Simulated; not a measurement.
## Ta started on an Al site in wurtzite AlN, 96 atoms, charge 0

All numbers come from an electronic-structure code (PAW, plane waves, no spin–orbit coupling) at the single k point (¼, ¼, ¼) without its symmetry partners. The atoms were relaxed with PBEsol in a fixed cell; other functionals are single points on those atoms unless said otherwise. The valence top and gap of the host come from its small cell on a dense mesh, with the band extrema sought between the mesh points, lined up by the mean potential, PBEsol gap 4.09 eV, HSE06 gap 5.54 eV.

Cell: a = 9.341 Å, b = 10.787 Å, c = 9.967 Å, α = 90.00°, β = 90.00°, γ = 90.00°.

Nearest atoms after relaxation, from the placed atom (for vacancies from the middle of the vacant sites): N at 1.97 Å, N at 1.97 Å, N at 2.11 Å, N at 2.19 Å, N at 2.68 Å, Al at 2.87 Å, Al at 2.87 Å, Al at 2.94 Å.

Chemical potentials μ are those of reference phases of the elements at zero temperature by the same functional (the usual solids, diamond for C, grey Sn, and the molecules H2, N2, O2, F2, Cl2, Br2 and S8).

```tsv
functional	E(defect) − E(host) − Σ nμ + q·E_VBM (eV)	monopole (eV)	alignment (eV)	formation energy at E_F = VBM (eV)	moment (μB)	wall time, shared host
PBEsol	4.80	0.00	0.00	4.80	0 (no spin)	50 s on NVIDIA H100 (relaxation)
HSE06	4.99	0.00	0.00	4.99	0 (no spin)	59 s on NVIDIA H100
```

HSE06 one-electron levels near the gap (the ten most localised at most), from the host's valence top:

```csv
level (eV),spin,filling,atoms sharing it,element of the atom with most weight
-0.23,both,2.00,57.8,spread
4.12,both,2.00,3.7,Ta
5.49,both,0.00,4.9,Ta
5.80,both,0.00,10.9,Ta
```

The runs had no spin polarisation though PBEsol leaves holes or close levels at the Fermi level; a state of higher spin may be lower.

All elements are taken at their own reference at once; growth conditions shift these energies, within the limits that competing phases set.

One k point and a cell of this size can leave errors of several tenths of an eV in such numbers.
